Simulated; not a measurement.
Computed with DFT PBE, scalar-relativistic, plane waves, PAW. Cutoff 420 eV, Γ-centred meshes of about 0.25 Å⁻¹ or finer for metals and 0.3 Å⁻¹ for insulators (2π included), Gaussian smearing. No spin polarisation.

Relaxed structures of Ca2GeN2, with energies over the first row. Coordination counts N atoms around Ca and Ge (those within 1.25 times the shortest such distance or 1.15 times the sum of covalent radii, 1.27 where that leaves under three).

| # | form | sites | V (Å³/atom) | coordination | ΔE (meV/atom) |
| --- | --- | --- | --- | --- | --- |
| 1 | Immm | Ca 4j; Ge 2a; N 4i | 20.6 | Ca 4, Ge 2 | 0 |
| 2 | Immm | Ca 4i; Ge 2a; N 4j | 15.1 | Ca 4, Ge 4 | 31 |

A further structure, relaxed alike:

```cif
data_structure
_symmetry_space_group_name_H-M 'P 1'
_symmetry_Int_Tables_number 1
_cell_length_a 6.7390
_cell_length_b 6.7390
_cell_length_c 6.7390
_cell_angle_alpha 149.379
_cell_angle_beta 149.379
_cell_angle_gamma 43.854
_cell_volume 79.18
loop_
_atom_site_label
_atom_site_type_symbol
_atom_site_fract_x
_atom_site_fract_y
_atom_site_fract_z
_atom_site_occupancy
Ca1 Ca 0.65667 0.65667 0.00000 1
Ca2 Ca 0.34333 0.34333 0.00000 1
Ge1 Ge 0.00000 0.00000 0.00000 1
N1 N 0.85062 0.85062 0.00000 1
N2 N 0.14938 0.14938 0.00000 1
```

Question: Where does it fall in the ranking, and at what energy?

Answer: It is the lowest, 212 meV/atom below row 1, with space group I4/mmm (No. 139) and 15.8 Å³/atom. Counting N atoms around Ca and Ge, this cell has Ca 5, Ge 2 and row 1 has Ca 4, Ge 2. Ca has 5 N at 2.42–2.52 Å and 4 Ge at 3.19 Å; around Ge lie 2 N at 1.87 Å and 8 Ca at 3.19 Å; N is surrounded by 1 Ge at 1.87 Å and 5 Ca at 2.42–2.52 Å.

With atoms moved at random, the further cell (by 52 meV/atom) fell into a lower structure. Row 1 and row 2 had no clear such test and can be saddle points. The part of the Crystallography Open Database at hand lists Ca2GeN2 in space group No. 135, which no cell shown has. Some types were kept out of the candidates beforehand, so the set may lack a known form.

Wall time of the runs, where recorded: PBE cell relaxation (3 runs, 5 atoms), 47 to 86 s each on one thread; PBE phonon run, 1.7 min on 3 threads. They ran on AMD EPYC 9R45 (Zen 5). Launch command of the longest: `dft run input.yaml --threads 3 --pin off --max-ram 7680MiB --backend cpu --events-out ev --progress --plain --runs-dir out`. The times give a sense of scale, and aren't a controlled comparison. The hosts were shared with other jobs. The program was a development build.
